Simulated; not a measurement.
What a trial cell of CsBe₃ relaxes into

Computed with DFT PBE, scalar-relativistic, plane waves, PAW.

CsBe₃ was placed on the AlF3 structure type (R-3c, No. 167), with Cs in place of Al, Be in place of F, at a guessed volume.

The final relaxation ran on this input, with the default PAW datasets:

```yaml
crystal:
  lattice:
    - [3.5322924658, 2.039370006, 4.3653249611]
    - [-3.5322924658, 2.039370006, 4.3653249611]
    - [0.0, -4.0787400119, 4.3653249611]
  atoms:
    - { symbol: Cs, position: [0.5, 0.5, 0.5] }
    - { symbol: Cs, position: [0.0, 0.0, 0.0] }
    - { symbol: Be, position: [0.921233815, 0.578766185, 0.75] }
    - { symbol: Be, position: [0.75, 0.921233815, 0.578766185] }
    - { symbol: Be, position: [0.578766185, 0.75, 0.921233815] }
    - { symbol: Be, position: [0.078766185, 0.421233815, 0.25] }
    - { symbol: Be, position: [0.25, 0.078766185, 0.421233815] }
    - { symbol: Be, position: [0.421233815, 0.25, 0.078766185] }
basis:
  ecutwfc: 420
kpoints:
  mp_grid: { grid: [6, 6, 6] }
hamiltonian:
  xc: pbe
scf:
  occupations: { method: gaussian, width: 0.1 }
output:
  forces: true
  stress: true
  eigenvalues: true
relax:
  adjacent_minimum: "off"
  f_tol: 0.01
  max_steps: 80
  cell: { stress_tol: 0.05 }
```

Launched as:

```bash
dft run input.yaml --threads 1 --pin off --max-ram 2560MiB --backend cpu --events-out ev --progress --plain --runs-dir out
```

It took 74 s on 1 thread of Arm Neoverse N1, on a shared host, peak memory 0.46 GiB.

End of the output:

```
SCF converged after 4 iterations
Free energy (F): -11886.979357 eV
Harris-Foulkes:  -11886.979357 eV  (|F-HF|=2.73e-11)
Internal energy: -11886.950676 eV  (E = F + TS)
E sigma→0 (E₀):  -11886.965017 eV
Entropy (-TS):   -0.028681 eV (-3.585 meV/atom)
Fermi energy:    4.538961 eV
--- Per-component energies (eV) ---
  E_band       = -88.778431
  E_kinetic    = 381.360376
  E_local      = -510.800295  (includes V_loc(G=0)·N_el)
  E_nonlocal   = 92.351863
  E_hartree    = 179.217507
  E_xc         = -453.429157
  E_vxc        = -359.926541  (∫ρ·V_xc dr)
  E_paw        = -10490.837063  (= ΣΔE_a)
  E_vpaw       = -50.198856  (= ΣTr[D̂ρ^β])
  E_aug_tail   = -0.000006  (compensation charges beyond the density's cutoff)
  E_ewald      = -1084.813901
  E_smearing   = -0.028681  (= −TS)
  E_closure    = 0.000000  (closes the sum)
  Σ components = -11886.979357   (vs F -11886.979357, Δ=0.00e0)
--- Forces (eV/Å), atoms counted from 1 ---
  atom   1  Cs     0.00000000     0.00000000     0.00000000
  atom   2  Cs     0.00000000     0.00000000     0.00000000
  atom   3  Be     0.00307074     0.00000000     0.00000000
  atom   4  Be    -0.00153537     0.00265934     0.00000000
  atom   5  Be    -0.00153537    -0.00265934     0.00000000
  atom   6  Be    -0.00307074     0.00000000     0.00000000
  atom   7  Be     0.00153537    -0.00265934     0.00000000
  atom   8  Be     0.00153537     0.00265934     0.00000000
  max |Σ_I F_I| component: 1.39e-17 eV/Å
--- Stress (GPa, compression-positive) ---
        0.007657       0.000000       0.000000
        0.000000       0.007657       0.000000
        0.000000       0.000000      -0.002465
  P = ⅓ Tr σ = 0.0043 GPa (0.043 kbar)
--- Relaxed structure (3 steps of the walk, 3 accepted, 1 SCFs on fresh bases) ---
  F+E_penalty+E_count = -11886.97935697 eV   max|allowed force component| = 3.071e-3 eV/Å   (the final SCF, on the basis selected at the relaxed cell)
  cell:  # Å, volume = 188.6299 Å³
    - [3.538674, 2.043054, 4.348494]
    - [-3.538674, 2.043054, 4.348494]
    - [0.000000, -4.086109, 4.348494]
  atoms:
    - { symbol: Cs, position: [0.500000, 0.500000, 0.500000] }
    - { symbol: Cs, position: [0.000000, 0.000000, 0.000000] }
    - { symbol: Be, position: [0.920988, 0.579012, 0.750000] }
    - { symbol: Be, position: [0.750000, 0.920988, 0.579012] }
    - { symbol: Be, position: [0.579012, 0.75, 0.920988] }
    - { symbol: Be, position: [0.079012, 0.420988, 0.250000] }
    - { symbol: Be, position: [0.250000, 0.079012, 0.420988] }
    - { symbol: Be, position: [0.420988, 0.250000, 0.079012] }
```

Absolute energies hang on the potentials; compare differences alone.

The result has space group R-3c (No. 167). Cs has 12 Be at 3.28–3.48 Å; Be is coordinated by 2 Be at 2.10 Å.

Against the elements it lies at 1.39 eV/atom. The zero of energy is the elements' standard structures at the same level; no fitted shifts are applied.

For metals, differences of a few meV/atom aren't resolved.

A structure relaxed within its symmetry needn't be a true minimum.